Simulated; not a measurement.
Theory: DFT PBE, scalar-relativistic, plane waves, PAW. All cells share a 420 eV cutoff and Γ-centred k meshes spaced about 0.3 Å⁻¹ or finer (0.25 for metals, 2π included). No spin polarisation.

This relaxed Si3Cl2 cell comes from a structure search over trial cells.

```
Si Cl
1.0
     5.95269    0.00000    0.00000
     0.00000    5.95269    0.00000
     0.00000    0.00000    5.57257
Si Cl
6 4
Direct
  0.50000 0.50000 0.00000
  0.00000 0.00000 0.00000
  0.14666 0.64666 0.81574
  0.64666 0.85334 0.18426
  0.35334 0.14666 0.18426
  0.85334 0.35334 0.81574
  0.18791 0.68791 0.43908
  0.68791 0.81209 0.56092
  0.31209 0.18791 0.56092
  0.81209 0.31209 0.43908
```

Task: Does it survive phonon and random-displacement tests?

Result: As far as tested, yes. The phonons at Γ show no imaginary mode. After random moves of the atoms it relaxes back. Other q points weren't tested. The optical modes at Γ run from 72 to 450 cm⁻¹ without the long-range field that lifts LO modes in polar insulators. Si on a site of symmetry -4 is surrounded by 4 Si at 2.50 Å; Si on a site of symmetry m has 1 Cl at 2.13 Å and 3 Si at 2.47–2.50 Å; Cl is surrounded by 1 Si at 2.13 Å.

No dispersion correction is applied, so the spacing and binding between layers, chains or molecules are poorly described.

Wall times, where recorded: PBE cell relaxation (10 atoms), 45 s on one thread; PBE phonon run, 2.2 min on 3 threads. They ran on AMD EPYC 9R45 (Zen 5). Launch command of the longer: `dft run input.yaml --threads 3 --pin off --max-ram 7680MiB --backend cpu --events-out ev --progress --plain --runs-dir out`. Each time covers all that its run computed. The hosts were shared with other jobs. The program was a development build.
